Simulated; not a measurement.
An input (plane waves, PAW) for CsCl-type ZrOs that has something wrong with it:

```yaml
crystal:
  lattice:
    - [2.28966526, 0.0, 0.0]
    - [0.0, 2.28966526, 0.0]
    - [0.0, 0.0, 2.28966526]
  atoms:
    - { symbol: Zr, position: [0.0, 0.0, 0.0] }
    - { symbol: Os, position: [0.5, 0.5, 0.5] }
basis:
  ecutwfc: 500
  ecutrho_ratio: 4
kpoints:
  mp_grid: { grid: [10, 10, 10] }
hamiltonian:
  xc: r2scan
scf:
  occupations: { method: gaussian, width: 0.05 }
  max_iter: 100
output:
  forces: true
  stress: true
```

Launched as:
```sh
dft run input.yaml --threads 2 --pin off --max-ram 2662MiB --backend cpu --events-out ev --progress --plain --runs-dir out
```

What is wrong with it?

A lattice far too small. Against the sound input: crystal.lattice: [[2.28966526, 0.0, 0.0], [0.0, 2.28966526, 0.0], [0.0, 0.0, 2.28966526]] (the cap on iterations is only a precaution).

What the program printed:

SCF trace (energy estimate counted from the last row):
```
iteration   ΔE (eV)  density residual (eV)
        1    -0.548                 2.86e0
        2     0.098                4.50e-1
        3    -0.026                1.31e-1
        4   3.0e-03                8.44e-3
        5   4.7e-05                1.70e-4
        6  -3.0e-06                1.35e-6
        7     0.000                2.61e-8
        8     0.000               1.82e-10
```

```
SCF 1 converged in 8 iterations: F = -15537.131850 eV  dr2 = 1.82e-10
SCF converged after 8 iterations
Free energy (F): -15537.131850 eV
E sigma→0 (E₀):  -15537.130758 eV
Entropy (-TS):   -0.002184 eV (-1.092 meV/atom)
Fermi energy:    61.146064 eV
--- Forces (eV/Å), atoms counted from 1 ---
  atom   1  Zr     0.00000000     0.00000000     0.00000000
  atom   2  Os     0.00000000     0.00000000     0.00000000
--- Stress (GPa, compression-positive) ---
     1951.582282       0.000000       0.000000
        0.000000    1951.582282       0.000000
        0.000000       0.000000    1951.582282
  P = ⅓ Tr σ = 1951.5823 GPa (19515.823 kbar)
```

The run converged all the same; its pressure of 1952 GPa shows the fault against the sound run's. Its energy lies 28397 meV/atom from the sound one. Cost: 1.7 s on 2 threads of Arm Neoverse V1, on a shared host, peak memory 0.31 GiB. The run before the change (r²SCAN, 500 eV, 10×10×10 mesh) gave:

| run | P (GPa) | gap on the mesh (eV) | cell moment (μB) | largest force component (eV/Å) |
| --- | --- | --- | --- | --- |
| sound | 0.0 | metal | – | 0.000 |
| spoiled | 1951.6 | metal | – | 0.000 |

The start was a prototype's sites filled with these elements; the Crystallography Open Database holds the compound in this structure.
